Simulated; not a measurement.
# Structure relaxation of Ir3C

Method: DFT PBE, scalar-relativistic, plane waves, PAW. Cutoff 420 eV, Γ-centred k mesh, Gaussian smearing, no spin polarisation in the final step.

Ir3C was placed on the BiF3 (D0_3) structure type (Fm-3m, No. 225), with C in place of Bi, Ir in place of F, at a guessed volume.

```yaml
crystal:
  lattice:
    - [0.00000, 3.01149, 3.01149]
    - [3.01149, 0.00000, 3.01149]
    - [3.01149, 3.01149, 0.00000]
  atoms:
    - { symbol: Ir, position: [0.50000, 0.50000, 0.50000] }
    - { symbol: Ir, position: [0.25000, 0.25000, 0.25000] }
    - { symbol: Ir, position: [0.75000, 0.75000, 0.75000] }
    - { symbol: C, position: [0.00000, 0.00000, 0.00000] }
```

Cell and atoms relax at zero pressure; the relaxation can't lower the symmetry of the start. After a coarse first stage the cell is made exact in the group found at 0.06 Å.

Energies over the elements count from the elements' standard structures at the same level, with no empirical corrections.

Problem. Which crystal results?

Solution. It keeps Fm-3m (No. 225). The result has the BiF3 (D0_3) structure. Conventional cell: a = 5.984 Å. Ir on Wyckoff site b (1 atom of the primitive cell) has 8 Ir at 2.59 Å and 6 C at 2.99 Å; around Ir on Wyckoff site c (2 atoms of the primitive cell) lie 4 C at 2.59 Å, 4 Ir at 2.59 Å and 6 Ir at 2.99 Å; C is coordinated by 8 Ir at 2.59 Å and 6 Ir at 2.99 Å.

```xyz
4
Lattice="0.0000 2.9920 2.9920 2.9920 0.0000 2.9920 2.9920 2.9920 0.0000" Properties=species:S:1:pos:R:3 pbc="T T T"
Ir    2.9920    2.9920    2.9920
Ir    1.4960    1.4960    1.4960
Ir    4.4880    4.4880    4.4880
C     0.0000    0.0000    0.0000
```

Problem. What are its volume, energy, density and gap?

Solution. The volume per atom is 13.39 Å³, the density is 18.25 g/cm³ and the energy over the elements is 1.57 eV/atom. The gap on the 14×14×14 mesh is 0 eV (a metal).

The final run used a 14×14×14 mesh on its 4-atom cell and 0.10 eV smearing. The k mesh leaves about 4 meV/atom of noise in metals. Spin–orbit coupling is left out. A structure relaxed within its symmetry needn't be a true minimum. The steps took of the order of 40 core-seconds in all.

Cost: 3 runs of about 0.64 core-minutes in all, on Arm Neoverse V2 (shared hosts).